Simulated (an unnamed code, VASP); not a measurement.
# Cross-check of C20N between VASP and the unnamed code

Aim: how closely do two programs agree when they are given the same cell, functional and k mesh? The cell is taken from a series of runs on this material, whose earlier steps may have relaxed, scaled, displaced or heated it; both programs get it as it stands.

Calculated with the unnamed code; plane waves, with VASP 6.6.1 beside it; PBE.

## 1. The structure

The cell holds 63 atoms: 60 C and 3 N. Its edges and angles: a = 7.143 Å, b = 7.143 Å, c = 7.143 Å, α = 90.0°, β = 90.0°, γ = 90.0°. It derives from C (C (Fd-3m)). Nearest the centre at fractional (0.500, 0.500, 0.500): C57 at 1.69 Å, N61 at 1.69 Å, N63 at 1.69 Å, N62 at 1.69 Å, C55 at 2.51 Å, C12 at 2.51 Å, C54 at 2.51 Å, C32 at 2.51 Å.

## 2. The unnamed code: single point, PBE, pair 1

The unnamed code runs on its default PAW (the set named soft_2) files.

A single point takes one fixed geometry, so differences don't come from the geometry; what else differs is listed under the comparison.

input.yaml

```yaml
crystal:
  lattice:
    - [7.14312472, 0.0, 0.0]
    - [0.0, 7.14312472, 0.0]
    - [0.0, 0.0, 7.14312472]
  atoms:
    - { symbol: C, position: [0.00012352678, 0.00042233071, -0.00034831147] }
    - { symbol: C, position: [0.00221897334, 0.25115064145, 0.2503809267] }
    - { symbol: C, position: [0.25085234077, 0.00251590833, 0.25038141562] }
    - { symbol: C, position: [0.25085231637, 0.25115129469, 0.00174681347] }
    - { symbol: C, position: [0.12585078635, 0.1261488611, 0.12537891114] }
    - { symbol: C, position: [0.12853929698, 0.37833623153, 0.37756647001] }
    - { symbol: C, position: [0.37803741193, 0.12883774876, 0.3775658885] }
    - { symbol: C, position: [0.37803795106, 0.37833636581, 0.12806715132] }
    - { symbol: C, position: [0.00107943238, 0.00137812322, 0.50025634817] }
    - { symbol: C, position: [-0.00121625122, 0.25093552804, 0.7490096928] }
    - { symbol: C, position: [0.25063645007, -0.00091827116, 0.74900979451] }
    - { symbol: C, position: [0.25189371324, 0.25219175404, 0.5057588097] }
    - { symbol: C, position: [0.12437239656, 0.12467094117, 0.62439389881] }
    - { symbol: C, position: [0.12412133231, 0.37626858175, 0.87616372978] }
    - { symbol: C, position: [0.3759699305, 0.12441989686, 0.87616343845] }
    - { symbol: "N", position: [0.36357698339, 0.36387445288, 0.63662731469] }
    - { symbol: C, position: [0.00107815942, 0.50102716829, 0.00060672221] }
    - { symbol: C, position: [-0.00121537344, 0.74978024056, 0.25016603333] }
    - { symbol: C, position: [0.25189351231, 0.50652812968, 0.25142138225] }
    - { symbol: C, position: [0.25063684524, 0.74978010129, -0.00168789865] }
    - { symbol: C, position: [0.12437200374, 0.62516447895, 0.12390019335] }
    - { symbol: C, position: [0.12412230816, 0.87693317118, 0.37549898027] }
    - { symbol: "N", position: [0.36357652143, 0.63739599988, 0.36310403009] }
    - { symbol: C, position: [0.375970463, 0.87693346962, 0.12365028985] }
    - { symbol: C, position: [-0.00016968278, 0.5008062698, 0.50003605693] }
    - { symbol: C, position: [0.00185098234, 0.75016550916, 0.74939387403] }
    - { symbol: C, position: [0.25171308786, 0.49523701869, 0.74867128146] }
    - { symbol: C, position: [0.25171398304, 0.749440299, 0.49446735827] }
    - { symbol: C, position: [0.12849919282, 0.6229140387, 0.62214331027] }
    - { symbol: C, position: [0.12588733636, 0.87491207648, 0.87414218872] }
    - { symbol: C, position: [0.37725728591, 0.62388806446, 0.87245632629] }
    - { symbol: C, position: [0.37725802318, 0.87322555312, 0.62311799097] }
    - { symbol: C, position: [0.50072870384, 0.00137769342, 0.00060723308] }
    - { symbol: C, position: [0.50622990191, 0.25219139223, 0.25142103382] }
    - { symbol: C, position: [0.74948229841, -0.00091843873, 0.25016573001] }
    - { symbol: C, position: [0.74948205788, 0.25093560944, -0.00168917373] }
    - { symbol: C, position: [0.62486672549, 0.12467081044, 0.12390020287] }
    - { symbol: "N", position: [0.63709702796, 0.36387619916, 0.36310524396] }
    - { symbol: C, position: [0.87663524265, 0.12442014207, 0.37549872176] }
    - { symbol: C, position: [0.87663546622, 0.37626900448, 0.12365001978] }
    - { symbol: C, position: [0.50050734902, 0.00012936702, 0.50003622745] }
    - { symbol: C, position: [0.49493870946, 0.25201091835, 0.74867088557] }
    - { symbol: C, position: [0.74986585394, 0.00214845848, 0.74939430957] }
    - { symbol: C, position: [0.74914153531, 0.2520114918, 0.49446719278] }
    - { symbol: C, position: [0.62261476959, 0.12879614499, 0.62214291505] }
    - { symbol: C, position: [0.62358971555, 0.37755630076, 0.87245590203] }
    - { symbol: C, position: [0.8746133748, 0.12618644395, 0.87414072793] }
    - { symbol: C, position: [0.87292662948, 0.37755622044, 0.62311807414] }
    - { symbol: C, position: [0.50050746242, 0.50080689333, -0.0006411791] }
    - { symbol: C, position: [0.49493871793, 0.74944107822, 0.25124139505] }
    - { symbol: C, position: [0.74914247278, 0.49523807414, 0.25124147336] }
    - { symbol: C, position: [0.74986515079, 0.7501655223, 0.00137966815] }
    - { symbol: C, position: [0.6226146779, 0.6229138837, 0.12802711283] }
    - { symbol: C, position: [0.62358926272, 0.87322517298, 0.37678626178] }
    - { symbol: C, position: [0.87292702775, 0.62388787014, 0.37678562342] }
    - { symbol: C, position: [0.87461425942, 0.87491187341, 0.12541628335] }
    - { symbol: C, position: [0.50485726534, 0.74849039634, 0.74771957194] }
    - { symbol: C, position: [0.74819279418, 0.50515532613, 0.74772025317] }
    - { symbol: C, position: [0.74819137232, 0.74848953803, 0.50438401624] }
    - { symbol: C, position: [0.63636572296, 0.63666589391, 0.63589340893] }
    - { symbol: C, position: [0.62433262256, 0.87745878447, 0.87668988036] }
    - { symbol: C, position: [0.87715686396, 0.62463194226, 0.87668556576] }
    - { symbol: C, position: [0.87716024304, 0.87745737268, 0.62386000624] }
  host:
    repeats: [2, 2, 2]
    atoms:
      - { symbol: C, position: [0.0, 0.0, 0.0] }
      - { symbol: C, position: [0.0, 0.5, 0.5] }
      # ... 6 more atoms of the perfect host
basis:
  ecutwfc: 420
  xc_grid: 2
hamiltonian:
  xc: pbe
kpoints:
  mp_grid: { grid: [1, 1, 1] }
magnetization:
  spin_polarized: true
  initial_magnetization: 1
  spin_locking: { lock_magnetization: hard }
scf:
  occupations: { method: fermi_dirac, width: 0.01 }
  max_iter: 80
output:
  forces: true
  charged_corrections:
    epsilon: 5.85
    static_epsilon: 5.85
    defect_position: [0.5, 0.5, 0.5]
  eigenvalues: true
checkpoint:
  read: "../q0_M1.relax_smeared.run"
  write: "../cc0.q0_M1.l0.run"
  compress: false
  write_wavefunctions: false
  write_every: 100000
```

Run with:

```bash
$ dft run input.yaml --threads 4 --pin off --max-ram 8478MiB --backend cpu --events-out ev --progress --plain --runs-dir out
```

Output:

```text
Warning: the atoms were moved onto the symmetric positions of the space group found under crystal.symmetry.tolerance 1.0e-5 (fractional; no operation is sought that the atoms, as they stand in a round, miss by more than twice it, and no atom is moved by as much as it), and the run uses the moved positions. Before a round's move an operation carried an atom to 4.03e-5 Å from where it should land, the largest such dist [...]
[...]
Free energy (F): -16190.280795 eV
Harris-Foulkes:  -16190.280795 eV  (|F-HF|=1.70e-9)
Internal energy: -16190.280795 eV  (E = F + TS)
E sigma→0 (E₀):  -16190.280795 eV
Fermi energy:    14.588958 (↑ 15.555919, ↓ 14.320812) eV
--- Per-component energies (eV) ---
  E_band       = 1013.140314
  E_kinetic    = 5938.108956
  E_local      = -4370.676206  (includes V_loc(G=0)·N_el)
  E_nonlocal   = 1731.612741
  E_hartree    = 1011.062220
  E_xc         = -3095.922336
  E_vxc        = -3848.330929  (∫ρ·V_xc dr)
  E_paw        = -6337.313955  (= ΣΔE_a)
  E_vpaw       = -459.699020  (= ΣTr[D̂ρ^β])
  E_aug_tail   = 0.000871  (compensation charges beyond the density's cutoff)
  E_ewald      = -11067.153087
  E_smearing   = -0.000000  (= −TS)
  E_closure    = -0.000000  (closes the sum)
  Σ components = -16190.280795   (vs F -16190.280795, Δ=0.00e0)
--- Forces (eV/Å), atoms counted from 1 ---
  atom   1  C      0.01814012     0.01814012     0.01814012
  atom   2  C      0.00049888    -0.01293118    -0.01293118
  atom   3  C     -0.01293118     0.00049888    -0.01293118
  atom   4  C     -0.01293118    -0.01293118     0.00049888
  atom   5  C      0.02243269     0.02243269     0.02243269
  atom   6  C     -0.08195752     0.04647379     0.04647379
  atom   7  C      0.04647379    -0.08195752     0.04647379
  atom   8  C      0.04647379     0.04647379    -0.08195752
  atom   9  C     -0.22985845    -0.22985845    -0.24915560
  atom  10  C     -0.04002030    -0.00587605     0.10120922
  atom  11  C     -0.00587605    -0.04002030     0.10120922
  atom  12  C     -0.02742939    -0.02742939    -0.24930938
  atom  13  C      0.03916178     0.03916178     0.24151981
  atom  14  C      0.06106452    -0.07378384     0.04594029
  atom  15  C     -0.07378384     0.06106452     0.04594029
  atom  16  N      0.33311618     0.33311618     0.11678635
  atom  17  C     -0.22985845    -0.24915560    -0.22985845
  atom  18  C     -0.04002030     0.10120922    -0.00587605
  atom  19  C     -0.02742939    -0.24930938    -0.02742939
  atom  20  C     -0.00587605     0.10120922    -0.04002030
  atom  21  C      0.03916178     0.24151981     0.03916178
  atom  22  C      0.06106452     0.04594029    -0.07378384
  atom  23  N      0.33311618     0.11678635     0.33311618
  atom  24  C     -0.07378384     0.04594029     0.06106452
[...]
atom  56  C      0.05926913     0.05926913    -0.00634795
  atom  57  C     -1.25522990     0.18398438     0.18398438
  atom  58  C      0.18398438    -1.25522990     0.18398438
  atom  59  C      0.18398438     0.18398438    -1.25522990
  atom  60  C      0.33235860     0.33235860     0.33235860
  atom  61  C      0.48128067    -0.15114492    -0.15114492
  atom  62  C     -0.15114492     0.48128067    -0.15114492
  atom  63  C     -0.15114492    -0.15114492     0.48128067
  max |Σ_I F_I| component: 2.39e-7 eV/Å
--- Band table (eV) ---
  k-point 0 ↑: bands = ["-8.7577", "-7.1720", "-7.1720", "-6.7051", "-6.2773", "-6.2773", "-6.0667", "-5.0884", "-5.0884", "-4.5568", "-4.1486", "-4.1486", "-4.0845", "-4.0703", "-4.0703", "-3.9992", "-3.9307", "-3.9307", "-3.6244", "-2.9928", "-2.9770", "-2.9770", "-2.6655", "-0.4848", "-0.4848", "-0.4350", "-0.4036", "-0.4036", "-0.3120", "0.0055", "0.0055", "0.1969", "0.4056", "0.5460", "0.5460", "0.6858", "0.7759 [...]
  k-point 0 ↓: bands = ["-8.7416", "-7.1560", "-7.1560", "-6.6786", "-6.2670", "-6.2670", "-6.0149", "-5.0792", "-5.0792", "-4.5102", "-4.1387", "-4.1387", "-4.0807", "-4.0601", "-4.0601", "-3.9880", "-3.9165", "-3.9165", "-3.5600", "-2.9786", "-2.9662", "-2.9662", "-2.5817", "-0.4721", "-0.4721", "-0.4243", "-0.3946", "-0.3946", "-0.3004", "0.0165", "0.0165", "0.2551", "0.4181", "0.5606", "0.5606", "0.6880", "0.7847 [...]
```

Wall time 6.4 s (4 threads of Arm Neoverse V2, shared host); peak memory 0.64 GiB.

## 3. VASP: single point, PBE, pair 1

The same cell, functional, mesh and smearing now go to VASP, with its own data sets.

Lines of VASP's logs that name or quote its potential files are left out.

INCAR

```
SYSTEM = C20N
PREC = Accurate
ENCUT = 520
EDIFF = 1E-06
NELM = 200
ISMEAR = -1
SIGMA = 0.01
LREAL = Auto
ALGO = Normal
GGA = PE
NBANDS = 176
ISPIN = 2
MAGMOM = 0 0 0 0 0 0 0 0 0 -0 -0 0 0 0 0 0 -0 0 -0 0 0 0 -0 -0 -0 -0 0 0 0.01 0.01 0 0 -0 -0 0 0 0 -0 -0 -0 -0 0 0.01 0 0.01 -0 -0 -0 -0 0 0.01 0.01 0 -0.01 -0.01 -0.01 0.29 0.03 0.03 0.03 0.02 0.02 0.02
LORBIT = 11
LWAVE = .FALSE.
LCHARG = .FALSE.
ISIF = 2
NUPDOWN = 1
LASPH = .TRUE.
GGA_COMPAT = .FALSE.
NCORE = 2
```

POSCAR

```
C20N
1.0
    7.1431247189      0.0000000000      0.0000000000
    0.0000000000      7.1431247189      0.0000000000
    0.0000000000      0.0000000000      7.1431247189
C N
60 3
Direct
    0.0001226812      0.0004218970      0.9996529679
    0.0022173975      0.2511508709      0.2503819418
    0.2508516551      0.0025166133      0.2503819418
    0.2508516551      0.2511508709      0.0017476842
    0.1258496853      0.1261489011      0.1253799720
    0.1285382315      0.3783361014      0.3775671723
    0.3780368856      0.1288374473      0.3775671723
    0.3780368856      0.3783361014      0.1280685182
    0.0010780598      0.0013772756      0.5002578593
    0.9987825980      0.2509354143      0.7490111501
    0.2506361985      0.9990818138      0.7490111501
    0.2518922971      0.2521915129      0.5057593996
    0.1243712572      0.1246704730      0.6243954869
    0.1241208307      0.3762686619      0.8761645388
    0.3759694461      0.1244200465      0.8761645388
    0.0010780598      0.5010267884      0.0006083465
    0.9987825980      0.7497800792      0.2501664852
    0.2518922971      0.5065283287      0.2514225838
    0.2506361985      0.7497800792      0.9983128847
    0.1243712572      0.6251644160      0.1239015439
    0.1241208307      0.8769334679      0.3754997328
    0.3759694461      0.8769334679      0.1236511174
    0.9998296675      0.5008060914      0.5000371624
    0.0018498688      0.7501644183      0.7493954892
    0.2517122241      0.4952372268      0.7486717113
    0.2517122241      0.7494406404      0.4944682978
    0.1284976494      0.6229133142      0.6221443851
    0.1258868538      0.8749117984      0.8741428693
    0.3772567851      0.6238878779      0.8724565545
    0.3772567851      0.8732254836      0.6231189489
    0.5007275726      0.0013772756      0.0006083465
    0.5062291129      0.2521915129      0.2514225838
    0.7494808634      0.9990818138      0.2501664852
    0.7494808634      0.2509354143      0.9983128847
    0.6248652002      0.1246704730      0.1239015439
    0.8766342521      0.1244200465      0.3754997328
    0.8766342521      0.3762686619      0.1236511174
    0.5005068757      0.0001288833      0.5000371624
    0.4949380111      0.2520114399      0.7486717113
    0.7498652025      0.0021490846      0.7493954892
    0.7491414246      0.2520114399      0.4944682978
    0.6226140984      0.1287968652      0.6221443851
    0.6235886622      0.3775560009      0.8724565545
    0.8746125826      0.1261860696      0.8741428693
    0.8729262678      0.3775560009      0.6231189489
    0.5005068757      0.5008060914      0.9993599542
    0.4949380111      0.7494406404      0.2512425108
    0.7491414246      0.4952372268      0.2512425108
    0.7498652025      0.7501644183      0.0013801555
    0.6226140984      0.6229133142      0.1280279361
    0.6235886622      0.8732254836      0.3767870718
    0.8729262678      0.6238878779      0.3767870718
    0.8746125826      0.8749117984      0.1254171405
    0.5048557017      0.7484900359      0.7477211069
    0.7481908202      0.5051549175      0.7477211069
    0.7481908202      0.7484900359      0.5043859884
    0.6363651744      0.6366643902      0.6358954611
    0.6243316895      0.8774575000      0.8766885709
    0.8771582842      0.6246309053      0.8766885709
    0.8771582842      0.8774575000      0.6238619762
    0.3635757377      0.3638749535      0.6366272334
    0.3635757377      0.6373961625      0.3631060244
    0.6370969467      0.3638749535      0.3631060244
```

KPOINTS

```
Automatic mesh
0
Gamma
1 1 1
0 0 0
```

PAW data sets: C and N (PBE family, release 64).

Run with:

```bash
$ mpirun -np 8 vasp_gam
```

Output:

```text
[banner, memory and clock lines left out]
running    8 mpi-ranks, on    1 nodes
[...]
LDA part: xc-table for (Slater+PW92), standard interpolation
 POSCAR, INCAR and KPOINTS ok, starting setup
[...]
entering main loop
       N       E                     dE             d eps       ncg     rms          rms(c)
DAV:   1     0.190930468978E+04    0.19093E+04   -0.15558E+05   704   0.151E+03
DAV:   2    -0.400636117538E+03   -0.23099E+04   -0.21371E+04   944   0.349E+02
DAV:   3    -0.576602968000E+03   -0.17597E+03   -0.17339E+03   872   0.930E+01
DAV:   4    -0.580791738139E+03   -0.41888E+01   -0.41598E+01   864   0.153E+01
[...]
DAV:  14    -0.560530493408E+03   -0.30567E-04   -0.19916E-05   816   0.131E-02    0.120E-02
DAV:  15    -0.560530501169E+03   -0.77602E-05   -0.75108E-06   800   0.815E-03    0.416E-03
DAV:  16    -0.560530501403E+03   -0.23401E-06   -0.11189E-06   496   0.306E-03
   1 F= -.56053050E+03 E0= -.56053050E+03  d E =-.169758E-12  mag=     1.0000
```

OUTCAR, selected parts (step 3):

```text
  FREE ENERGIE OF THE ION-ELECTRON SYSTEM (eV)
  ---------------------------------------------------
  free  energy   TOTEN  =      -560.5305014027 eV

  energy  without entropy=     -560.5305014027  energy(sigma->0) =     -560.53050140

 magnetization (x)
# of ion       s       p       d       tot
------------------------------------------
    1       -0.000   0.001   0.000   0.001
    2        0.000   0.000   0.000   0.000
    3        0.000   0.000   0.000   0.000
    4        0.000   0.000   0.000   0.000
    5        0.000   0.001   0.000   0.001
    6        0.000   0.002   0.000   0.002
    7        0.000   0.002   0.000   0.002
    8        0.000   0.002   0.000   0.002
    9        0.000   0.006   0.000   0.006
   10       -0.000  -0.001   0.000  -0.001
   11       -0.000  -0.001   0.000  -0.001
   12        0.000   0.003   0.000   0.003
   13        0.000   0.006   0.000   0.006
[...]
--------------------------------------------------
tot          0.064   0.585   0.000   0.649

[... 1 further part left out ...]
```

The run ends at a pressure of 1.82 GPa, with forces up to 1.3 eV/Å.

## 4. Differences

Known differences besides the potentials themselves: VASP starts from the moments at which the unnamed code ended; the cutoff is 420 eV in the unnamed code and 520 eV in VASP (PREC = Accurate, projectors in real space); site moments are counted in spheres of each program's own size. Total energies have different zeros and are not compared.

Compared:

```tsv
quantity	unnamed code	VASP	difference
total moment, fixed by the input (μB)	1.00	1.00	0.00
moment on C57 (μB)	0.29	0.40	-0.11
```

Forces on 9 of the 63 atoms, those with the largest forces and the largest differences (eV/Å; atoms numbered as in POSCAR):

```tsv
atom	unnamed code x, y, z	VASP x, y, z
C26	-0.119, 0.067, 0.006	-0.116, 0.065, 0.025
C47	0.006, 0.067, -0.119	0.025, 0.065, -0.116
C54	-1.255, 0.184, 0.184	-1.265, 0.192, 0.192
C55	0.184, -1.255, 0.184	0.192, -1.265, 0.192
C56	0.184, 0.184, -1.255	0.192, 0.192, -1.265
C57	0.332, 0.332, 0.332	0.319, 0.319, 0.319
C58	0.481, -0.151, -0.151	0.476, -0.155, -0.155
C59	-0.151, 0.481, -0.151	-0.155, 0.476, -0.155
C60	-0.151, -0.151, 0.481	-0.155, -0.155, 0.476
```

The forces differ by 6.2 meV/Å r.m.s., which is 3.0 % of the r.m.s. force of 0.209 eV/Å (both taken over all components).

[end of part 1 of 3]

[Lines on the potential files, build, host, timing and source positions are cut from VASP's logs without a mark.]

[Logs are printed without paths, hosts, clocks, repeated set-up lines and the standing remarks that a program may print on its own settings, such as how far it seeks lower states.]

[Hosts, paths, dates, database ids (printed as entryN), source tags and the programs' standing remarks are cut or masked in the printed files.]

[VASP runs that did not converge can be left out without a line of their own.]
